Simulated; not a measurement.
Crystal: FeB.

```
Fe B
1.0
     2.48447    0.00000    0.00000
     0.00000    2.48447    0.00000
     0.00000    0.00000    2.48447
Fe B
1 1
Direct
  0.00000 0.00000 0.00000
  0.50000 0.50000 0.50000
```

The cell was built by a generator and needn't be a form met in nature.

| Item | Value |
| --- | --- |
| Program | unnamed code |
| Task | relaxation of cell and atoms |
| Functional | HSE06 |
| Potentials or basis | built-in PAW |
| Cutoff | 420 eV (not typed: the program's choice for these potentials) |
| k mesh | 6 × 6 × 6 |
| Occupations | fermi-dirac, width 0.05 eV |
| Spin | collinear spin, ferromagnetic start |
| Starting moments | [3.0, 0.0] μB |

At the start: volume 7.67 Å³/atom.

Problem. Where does the relaxation end?

Solution. It ends after 5 steps and the volume is 7.44 Å³/atom (-3.0 %); space group Pm-3m (No. 221, to 0.05 Å); moment 0.75 μB per cell.

Step by step:
| step | energy change (eV) | largest force (eV/Å) | volume (Å³) |
| --- | --- | --- | --- |
| 1 | 0.0000 | 0.0000 | 15.34 |
| 2 | -0.0112 | 0.0000 | 15.11 |
| 3 | -0.0153 | 0.0000 | 14.85 |
| 4 | -0.0153 | 0.0000 | 14.88 |
| 5 | -0.0145 | 0.0000 | 14.88 |

Final structure:
```
CELL_PARAMETERS angstrom
2.45960 0.00000 0.00000
0.00000 2.45960 0.00000
0.00000 0.00000 2.45960
ATOMIC_POSITIONS crystal
Fe 0.00000 0.00000 0.00000
B 0.50000 0.50000 0.50000
```

Caveat: the k mesh is coarse (spacing up to 0.42 Å⁻¹), so the values aren't converged, least of all with exact exchange; the magnetic or orbital state may not be the lowest; the plane-wave basis is chosen anew once the cell has moved, so the energies of steps on either side of that aren't comparable; a cell with one magnetic atom can't hold antiferromagnetic order, which such compounds often take; the PAW data sets come from PBE, with cores solved anew for the run's functional, which leaves a small shift of forces and pressure.

The HSE06 cell relaxation behind this (2 atoms in its input) took 90 s on one NVIDIA H100 GPU, with 2 threads of AMD EPYC 7R13 (Zen 3). The host was shared, and the program was a development build.
